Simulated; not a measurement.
Zincblende CuCl, relaxed with r2SCAN. The symmetry is F-43m (No. 216, cubic); a = 5.358 Å in the conventional setting, 19.22 Å³ an atom. Around Cu lie 4 Cl at 2.32 Å; around Cl lie 4 Cu at 2.32 Å.

The axes x, y and z are those of this cell:
```yaml
crystal:
  lattice:
    - [0.00000, 2.67876, 2.67876]
    - [2.67876, 0.00000, 2.67876]
    - [2.67876, 2.67876, 0.00000]
  atoms:
    - { symbol: Cu, position: [0.00000, 0.00000, 0.00000] }
    - { symbol: Cl, position: [0.25000, 0.25000, 0.25000] }
```

Unstrained: PBE gives a direct gap of 0.596 eV at Γ. With r2SCAN the gap is 0.970 eV and direct, at Γ. HSE06 gives a direct gap of 2.409 eV at Γ. Meshes: PBE 8×8×8, r2SCAN 8×8×8, HSE06 6×6×6. Strains are changes of length per length, and xy shears are angles. After each strain the atoms were relaxed again with r2SCAN within the symmetry that the strain leaves, so tilts or polar shifts that break it weren't tested; points keep the names that they have in the unstrained zone. No spin polarisation and no zero-point or thermal motion.

Q: Apply xy shear, engineering strain (angle) +1.92 %. How far does the gap move, against the unstrained cell?

A: PBE: the gap goes from 0.596 to 0.578 eV (-0.018 eV); with r2SCAN the top three valence levels at Γ, degenerate before, become 1+1+1 from the top over 44 meV. r2SCAN: the gap goes from 0.970 to 0.951 eV (-0.019 eV). HSE06: the gap goes from 2.409 to 2.389 eV (-0.020 eV). The r2SCAN energy rises by 0.3 meV an atom.

Q: Estimate what biaxial +1.43 % in x and y, z held does to the gap.

A: PBE: the gap goes from 0.596 to 0.531 eV (-0.065 eV); with r2SCAN the top three valence levels at Γ, degenerate before, become 1+2 from the top over 18 meV. r2SCAN: the gap goes from 0.970 to 0.899 eV (-0.071 eV). HSE06: the gap goes from 2.409 to 2.361 eV (-0.048 eV). The r2SCAN energy rises by 2.8 meV an atom.

Q: Estimate what uniaxial +5.77 % along [111], other directions held does to the gap.

A: PBE: the gap goes from 0.596 to 0.500 eV (-0.096 eV); with r2SCAN the top three valence levels at Γ, degenerate before, become 1+2 from the top over 54 meV. r2SCAN: the gap goes from 0.970 to 0.848 eV (-0.122 eV). HSE06: the gap goes from 2.409 to 2.312 eV (-0.097 eV). The r2SCAN energy rises by 14.5 meV an atom.

The meshes of the hybrids are coarse, so their gaps aren't converged to the digits shown.

The splittings at Γ are without spin-orbit coupling, which regroups them where it is of like size or larger.

Wall time of the runs with 2 atoms in the input: PBE single point (3 runs), 1.2 to 1.9 s each on 4 threads; PBE band structure, 3.1 s on 2 threads; r2SCAN single point (4 runs), 2.7 to 4.2 s each on 2 to 4 threads; PBE relaxation, 6.2 s on 2 threads; r2SCAN relaxation, 12 s on 2 threads; HSE06 single point (4 runs), 22 to 44 s each on 2 to 4 threads. They ran on Arm Neoverse V1 (where recorded). Launch command of the longest: `dft run input.yaml --threads 2 --pin off --max-ram 2211MiB --backend cpu --events-out ev --progress --plain --runs-dir out`. This isn't a like-for-like benchmark. Some hosts were shared, and the program was a development build.
